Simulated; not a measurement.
# BaMg2Sb2: a short molecular-dynamics run

Aim: set BaMg2Sb2 (a distorted structure, 5 atoms, not relaxed) in motion for 20 steps of 1.5 fs under a Langevin thermostat and barostat at 100 K and 10 GPa, and see how temperature, energy and positions respond.

All numbers below are computed with an electronic-structure code (DFT PBE, plane waves, PAW, scalar-relativistic, no spin polarisation).

## (1) The structure to begin with

The cell holds 5 atoms (BaMg2Sb2): a = 4.561 Å, b = 4.604 Å, c = 7.888 Å, α = 90.53°, β = 91.37°, γ = 60.70°.

As a file:

```
Mg Sb Ba
1.0
     2.29434    3.94207   -0.05483
    -2.33683    3.96661   -0.02142
    -0.05673   -0.07476    7.88774
Mg Sb Ba
2 2 1
Direct
  0.33717 0.33339 0.62741
  0.70493 0.65473 0.33936
  0.25913 0.27347 0.24309
  0.61023 0.65321 0.71411
  0.95395 0.09233 0.00090
```

## (2) Dynamics

Input file input.yaml:

```yaml
crystal:
  lattice:
    - [2.294336, 3.942075, -0.05483]
    - [-2.336834, 3.966611, -0.02142]
    - [-0.056734, -0.074756, 7.887744]
  atoms:
    - { symbol: Mg, position: [0.33717, 0.333387, 0.627414] }
    - { symbol: Mg, position: [0.704931, 0.654725, 0.339362] }
    - { symbol: Sb, position: [0.259133, 0.27347, 0.243088] }
    - { symbol: Sb, position: [0.610228, 0.653208, 0.714111] }
    - { symbol: Ba, position: [0.953952, 0.092333, 0.000901] }
kpoints:
  mp_grid: { grid: [4, 4, 2] }
magnetization:
  spin_polarized: false
scf:
  occupations: { method: gaussian, width: 0.1 }
  eigensolver: { kind: davidson }
hamiltonian:
  pseudopotentials: { kind: paw }
  xc: pbe
basis:
  ecutwfc: 420
  precision: f64
md:
  timestep: 1.5
  n_steps: 20
  ensemble: npt_langevin
  temperature: 100.0
  initial_velocities: maxwell_boltzmann
  seed: 797946
  pressure: 10.0
```

Run with:

```sh
dft run input.yaml --threads 2 --pin off --max-ram 2560MiB --backend cpu --events-out ev --progress --plain --runs-dir out
```

What it wrote, cut to the lines that bear on the results:

```text
Warning: md: disabling space-group detection — thermal motion breaks the input geometry's symmetry, so no spatial operation reduces the k-mesh or symmetrises the density; time reversal is kept, so that k and −k are solved as one point where they differ and the mesh holds both, and exact [...]
Warning: RAYON_NUM_THREADS=2 ignored (pool sized by the plan → 2); use --threads N
[...]
Pseudopotentials: kind: paw
Pseudopotential: Mg, paw, valence charge 10, recommended cutoff 420 eV (normal), Mg.paw
Pseudopotential: Sb, paw, valence charge 15, recommended cutoff 420 eV (normal), Sb.paw
Pseudopotential: Ba, paw, valence charge 10, recommended cutoff 420 eV (normal), Ba.paw
Functional definition: PBE
[...]
Crystal: 5 atoms, lattice volume = 144.425 Å³
Basis set: ecut = 420 eV (smoothed over ±3.0 %; plane waves to 437.0 eV, density to 1747.9 eV), 2993 PW (Γ), exchange–correlation on 64×64×108 points (8 copies of the dense FFT grid, shifted against one another)
Bands: 36, of which v1, the nominal top of the filled ones, is band 30 counted from 1 (29 counted from 0)
Symmetry: 1 space group operations
k-points: 20 of 32 (time reversal used)
[...]
SCF iter   1: F=—  HF=-22767.068466 eV  |F-HF|=—  |Δ(HF+E_count)|=         —  Δρ=1.53e-3  dr2=6.56e-3  ethr=1.77e-3  ⟨swp⟩=16.1  Hψ=3866  notcnv=2
[...]
md step     0: t =     0.00 fs  T =    80.0 K  F+E_penalty+E_count = -22767.06938670 eV  E_kin = 0.051704 eV  conserved = -22758.04622307 eV  P_inst = 12.4927 GPa  V = 144.4252 Å³  selection 1  (8 SCF iters)
[...]
md step     1: t =     1.50 fs  T =   109.4 K  F+E_penalty+E_count = -22767.09324180 eV  E_kin = 0.070734 eV  conserved = -22758.04625421 eV  P_inst = 12.4315 GPa  V = 144.4944 Å³  selection 1  (6 SCF iters)
[...]
SCF iter   1: F=—  HF=-22767.146899 eV  |F-HF|=—  |Δ(HF+E_count)|=         —  Δρ=2.02e-4  dr2=9.04e-5  ethr=2.77e-6  ⟨swp⟩=6.1  Hψ=4319  notcnv=0
[...]
```

## (3) The log goes on

The log, continued, cut to the lines that bear on the results:

```text
SCF iter   2: F=—  HF=-22767.146879 eV  |F-HF|=—  |Δ(HF+E_count)|=   2.07e-5  Δρ=1.04e-4  dr2=1.64e-5  ethr=1.51e-7  ⟨swp⟩=3.0  Hψ=1385  notcnv=0
[...]
md step     2: t =     3.00 fs  T =   153.7 K  F+E_penalty+E_count = -22767.14687734 eV  E_kin = 0.099358 eV  conserved = -22758.04633511 eV  P_inst = 12.2701 GPa  V = 144.6828 Å³  selection 1  (6 SCF iters)
[...]
md step     6: t =     9.00 fs  T =   638.9 K  F+E_penalty+E_count = -22767.62349906 eV  E_kin = 0.412939 eV  conserved = -22758.04720656 eV  P_inst = 10.8999 GPa  V = 146.2983 Å³  selection 1  (4 SCF iters)
[...]
md step    10: t =    15.00 fs  T =  1426.2 K  F+E_penalty+E_count = -22768.28431531 eV  E_kin = 0.921724 eV  conserved = -22758.04804248 eV  P_inst = 9.0700 GPa  V = 148.5376 Å³  selection 2  (7 SCF iters)
[...]
  atom   2  Mg     0.55029514    -0.70469710    -0.02504411
  atom   3  Sb    -0.72393293     1.75675027     0.48396230
  atom   4  Sb    -0.27374189     0.58361213     0.34572746
  atom   5  Ba     0.61584714    -1.46753956    -0.48463084
[...]
--- Stress (GPa, compression-positive) ---
        5.444978      -0.433227       2.025040
       -0.433227       6.280450       1.555817
        2.025040       1.555817       6.564428
  P = ⅓ Tr σ = 6.0966 GPa (60.966 kbar)
--- MD trajectory: 20 steps, t = 0.0 → 30.0 fs ---
  final state: T = 2309.9 K   F+E_penalty+E_count = -22769.27522400 eV   E_kin = 1.492871 eV
  conserved energy: peak-to-peak 9.835e-4 eV (1.967e-4 eV/atom) at the most on one of 2 selections of grids, which stood over 9.0 fs
  cell: V = 148.8930 Å³ at the end; means of 21 rows, the approach among them: V = 147.8354 Å³, P_inst = 9.3865 GPa
  mean static stress (GPa): xx 7.4124  yy 10.8093  zz 8.1594  yz 4.9832  xz 1.3406  xy 0.5865
  the result is of one more SCF, on plane waves selected at the last cell: its energy does not rank with the rows'
```

Wall time 2 min (2 threads of an Arm CPU, shared host); peak memory 0.47 GiB.

## (4) The trajectory

One step in 2; energies are changes from step 0; msd is the mean square displacement from the start, the centre of mass held:

```tsv
time (fs)	T (K)	potential energy change (meV/atom)	conserved energy change (meV/atom)	volume (Å³/atom)	pressure (GPa)	msd Mg (Å²)	msd Ba (Å²)	msd Sb (Å²)
0.0	80	0.0	0.00	28.89	12.5	0.000	0.000	0.000
3.0	154	-15.5	-0.02	28.94	12.3	0.000	0.000	0.000
6.0	357	-54.4	-0.11	29.07	11.7	0.000	0.000	0.000
9.0	639	-110.8	-0.20	29.26	10.9	0.001	0.000	0.000
12.0	1036	-176.4	-0.30	29.48	10.0	0.004	0.001	0.001
15.0	1426	-243.0	-0.36	29.71	9.1	0.009	0.002	0.002
18.0	1720	-304.0	-0.38	29.90	8.2	0.018	0.004	0.004
21.0	1934	-356.3	-0.36	30.04	7.5	0.032	0.007	0.006
24.0	2098	-396.1	-0.34	30.07	7.1	0.050	0.010	0.010
27.0	2220	-424.1	-0.33	29.98	7.0	0.073	0.015	0.013
30.0	2310	-441.2	-0.33	29.78	7.2	0.100	0.020	0.018
```

time (fs), T (K) and a bar:
```
      0.0         80 
      1.5        109 
      3.0        154 #
      4.5        251 ##
      6.0        357 ####
      7.5        515 ######
      9.0        639 ########
     10.5        891 ###########
     12.0       1036 #############
     13.5       1174 ###############
     15.0       1426 ##################
     16.5       1554 ####################
     18.0       1720 ######################
     19.5       1874 ########################
     21.0       1934 #########################
     22.5       2042 ##########################
     24.0       2098 ###########################
     25.5       2207 #############################
     27.0       2220 #############################
     28.5       2297 ##############################
     30.0       2310 ##############################
```

## (5) Snapshots as a file

Extended XYZ, with forces in eV/Å:

```xyz
5
Lattice="2.296 3.944 -0.055 -2.338 3.969 -0.021 -0.057 -0.075 7.892" Properties=species:S:1:pos:R:3:forces:R:3 pbc="T T T" time_fs=3.0 T=154 dE=-0.0775
Mg   -0.047    2.611    4.927   -0.114   -2.579   -0.993
Mg    0.064    5.349    2.626   -2.025   -1.465    1.765
Sb   -0.057    2.095    1.902    2.037    4.853    2.175
Sb   -0.167    4.944    5.589   -0.292    3.048    0.341
Ba    1.973    4.126   -0.051    0.393   -3.857   -3.288
5
Lattice="2.302 3.955 -0.055 -2.344 3.979 -0.021 -0.057 -0.075 7.913" Properties=species:S:1:pos:R:3:forces:R:3 pbc="T T T" time_fs=7.5 T=515 dE=-0.4067
Mg   -0.056    2.609    4.936   -0.107   -2.423   -0.943
Mg    0.045    5.346    2.644   -1.606   -1.390    1.584
Sb   -0.052    2.113    1.915    1.588    4.432    1.951
Sb   -0.167    4.956    5.605   -0.300    2.884    0.300
Ba    1.977    4.128   -0.060    0.425   -3.503   -2.892
5
Lattice="2.310 3.969 -0.055 -2.353 3.994 -0.022 -0.057 -0.075 7.941" Properties=species:S:1:pos:R:3:forces:R:3 pbc="T T T" time_fs=12.0 T=1036 dE=-0.8822
Mg   -0.064    2.591    4.945   -0.117   -2.018   -0.828
Mg    0.013    5.337    2.678   -1.012   -1.270    1.310
Sb   -0.046    2.140    1.931    0.958    3.869    1.674
Sb   -0.168    4.977    5.627   -0.289    2.467    0.224
Ba    1.981    4.130   -0.073    0.460   -3.049   -2.381
5
Lattice="2.316 3.979 -0.055 -2.359 4.004 -0.022 -0.057 -0.075 7.962" Properties=species:S:1:pos:R:3:forces:R:3 pbc="T T T" time_fs=15.0 T=1426 dE=-1.2149
Mg   -0.069    2.571    4.949   -0.130   -1.676   -0.731
Mg   -0.010    5.325    2.709   -0.627   -1.177    1.103
Sb   -0.040    2.162    1.943    0.549    3.463    1.469
Sb   -0.168    4.994    5.642   -0.275    2.115    0.176
Ba    1.984    4.129   -0.082    0.484   -2.725   -2.017
5
Lattice="2.321 3.988 -0.055 -2.364 4.012 -0.022 -0.057 -0.076 7.979" Properties=species:S:1:pos:R:3:forces:R:3 pbc="T T T" time_fs=18.0 T=1720 dE=-1.5202
Mg   -0.075    2.546    4.950   -0.142   -1.323   -0.633
Mg   -0.036    5.307    2.742   -0.274   -1.084    0.887
Sb   -0.034    2.184    1.957    0.171    3.065    1.258
Sb   -0.169    5.009    5.655   -0.263    1.754    0.147
Ba    1.987    4.125   -0.093    0.508   -2.411   -1.659
5
Lattice="2.325 3.995 -0.056 -2.368 4.020 -0.022 -0.058 -0.076 7.994" Properties=species:S:1:pos:R:3:forces:R:3 pbc="T T T" time_fs=22.5 T=2042 dE=-1.8886
Mg   -0.085    2.500    4.942   -0.160   -0.838   -0.503
Mg   -0.078    5.270    2.794    0.152   -0.947    0.553
Sb   -0.026    2.217    1.976   -0.285    2.510    0.946
Sb   -0.169    5.028    5.666   -0.252    1.257    0.157
Ba    1.989    4.112   -0.113    0.545   -1.983   -1.153
5
Lattice="2.323 3.991 -0.056 -2.366 4.016 -0.022 -0.057 -0.076 7.986" Properties=species:S:1:pos:R:3:forces:R:3 pbc="T T T" time_fs=27.0 T=2220 dE=-2.1207
Mg   -0.096    2.443    4.918   -0.168   -0.413   -0.388
Mg   -0.117    5.212    2.839    0.441   -0.811    0.217
Sb   -0.020    2.245    1.990   -0.599    2.045    0.662
Sb   -0.170    5.033    5.660   -0.260    0.829    0.239
Ba    1.987    4.085   -0.133    0.586   -1.650   -0.731
5
Lattice="2.318 3.982 -0.055 -2.361 4.007 -0.022 -0.057 -0.076 7.968" Properties=species:S:1:pos:R:3:forces:R:3 pbc="T T T" time_fs=30.0 T=2310 dE=-2.2058
Mg   -0.104    2.400    4.894   -0.168   -0.168   -0.320
Mg   -0.139    5.160    2.866    0.550   -0.705   -0.025
Sb   -0.016    2.260    1.997   -0.724    1.757    0.484
Sb   -0.170    5.029    5.647   -0.274    0.584    0.346
Ba    1.984    4.058   -0.146    0.616   -1.468   -0.485
```

## (6) Results

| quantity | value |
| --- | --- |
| length | 20 steps of 1.5 fs |
| temperature, first and last step | 80 and 2310 K |
| temperature, second half | mean 1971 K, from 1426 to 2310 K |
| potential energy, second half | -363 meV/atom from the start |
| largest change of the conserved energy | 0.38 meV/atom |
| volume, first and last step | 28.89 and 29.78 Å³/atom |
| mean square displacement, second half | Mg 0.046, Ba 0.009, Sb 0.009 Å² |

**Reading.** Against a set 100 K the second half averages 1971 K, going from 1426 to 2310 K over that half. The conserved energy strays from its start by at most 0.38 meV/atom, 0.2 % of the mean kinetic energy, so a step of 1.5 fs is short enough over this time. No atom gets farther than 0.38 Å from its start, with the drift of the whole removed, against a typical distance of 2.4 Å between sites at the start. The volume changes by +3.1 % from first to last step, and is still moving at the end, so it is no equilibrium value. Settings off the usual here: scf.eigensolver.kind, basis.precision. A run of 30 fs with 5 atoms shows the motion but fixes no equilibrium value.
